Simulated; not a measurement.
Method: DFT PBE, scalar-relativistic, plane waves, PAW. Settings: cutoff 420 eV, Γ-centred meshes spaced at most about 0.3 Å⁻¹, and about 0.25 Å⁻¹ or finer for metals (2π included), Gaussian smearing. No spin polarisation.

Temperature and zero-point effects are left out.

Question: Order these relaxed structures of Sn2Bi3O3 by energy, lowest first, with the energy over the lowest of them.
A.

```
Sn Bi O
1.0
    -1.86171    1.86171   12.53400
     1.86171   -1.86171   12.53400
     1.86171    1.86171  -12.53400
Sn Bi O
2 3 3
Direct
  0.20127 0.20127 0.00000
  0.79873 0.79873 0.00000
  0.40138 0.40138 0.00000
  0.59862 0.59862 0.00000
  0.00000 0.00000 0.00000
  0.75000 0.25000 0.50000
  0.25000 0.75000 0.50000
  0.50000 0.50000 0.00000
```

B.

```
Sn Bi O
1.0
     1.73978    1.00446   17.03459
    -1.73978    1.00446   17.03459
     0.00000   -2.00892   17.03459
Sn Bi O
2 3 3
Direct
  0.36321 0.36321 0.36321
  0.63679 0.63679 0.63679
  0.11042 0.11042 0.11042
  0.88958 0.88958 0.88958
  0.50000 0.50000 0.50000
  0.00000 0.00000 0.00000
  0.28618 0.28618 0.28618
  0.71382 0.71382 0.71382
```

Answer: A (0 meV/atom), B (94 meV/atom). Forms: A I4/mmm; B R-3m. Counting O atoms around Bi and Sn (those within 1.25 times the shortest such distance or 1.15 times the sum of covalent radii, 1.27 where that leaves under three; a plus sign parts nearer from farther groups; the shortest distance is added where it exceeds 1.18 times the sum of covalent radii; a slash parts the counts of unlike sites): A has Sn 4, Bi 1/4 from 2.6 Å; B has Sn 3+3, Bi 3 from 3.8 Å/6+6 from 6.4 Å. Both come from invented guesses.

Weakly bound directions are ill-defined at this level, which has no dispersion term (I4/mmm, R-3m), and this can change margins and order among such cells. Spin–orbit coupling, which can matter for Bi, is left out. In I4/mmm, R-3m an odd number of electrons in the primitive cell allows no gap without spin; a larger cell or a magnetic state could open one. Cells relaxed within their symmetry can be saddle points. Some structure types and database cells were kept out of the candidates from the start, so a known form may be missing.
